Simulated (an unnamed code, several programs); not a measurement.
Sr₂MgSe₃ as one 6-atom ordering (I4/mmm) on the rocksalt lattice, relaxed with r2SCAN in the unnamed code (plane waves, PAW): the symmetry is I4/mmm (No. 139, tetragonal); a = 4.319 Å, c = 17.881 Å in the conventional setting, 27.79 Å³ an atom. Mg is surrounded by 6 Se at 2.80–3.05 Å; Se is surrounded by 1 Mg at 2.80 Å and 5 Sr at 3.06–3.19 Å; Sr is surrounded by 6 Se at 2.95–3.19 Å; Se is surrounded by 2 Sr at 2.95 Å and 4 Mg at 3.05 Å. The cell was then scaled with its shape and fractional coordinates held, which makes it stiffer than a relaxed compression. Computed, not measured; no magnetism was allowed, and whether the structure is a known phase isn't checked.

| V (Å³/atom) | E (meV/atom) |
| --- | --- |
| 26.126 | 17.09 |
| 26.960 | 4.04 |
| 27.793 | 0.00 |
| 29.461 | 13.93 |

(1) Pass a cubic E = c₀ + c₁u + c₂u² + c₃u³, with u = V − 27.585 Å³, through these points.

(2) Where is the minimum, and what bulk modulus follows?

(3) Predict the energy and the pressure at the withheld volume, 28.627 Å³.

Answers

(1) c₀ = 0.23, c₁ = -2.321, c₂ = 5.803, c₃ = -0.3595 (meV and Å³).

(2) dE/du = 0 at u = +0.204, so V₀ = 27.79 Å³. B = V₀ d²E/dV² = 27.79 × (2c₂ + 6c₃u) = 27.79 × 11.166 = 310 meV/Å³, and 1 meV/Å³ is 0.16022 GPa: 50 GPa. A third-order Birch-Murnaghan fit to all five points gives 27.79 Å³ and 49 GPa.

(3) With u = +1.042: E ≈ 3.71 meV and P = −dE/dV ≈ -1.38 GPa. The run gives 3.67 meV and, from its stress, -1.37 GPa.

Cost: 5 of the runs behind this (r2SCAN single point; inputs of 6 atoms) took 20 to 24 s of wall time each (median 22 s), on 2 threads of Arm Neoverse V2. Launch command: `dft run input.yaml --threads 2 --pin off --max-ram 3686MiB --backend cpu --events-out ev --progress --plain --runs-dir out`. The hosts were shared, so the times are rough. The unnamed code was a development build.
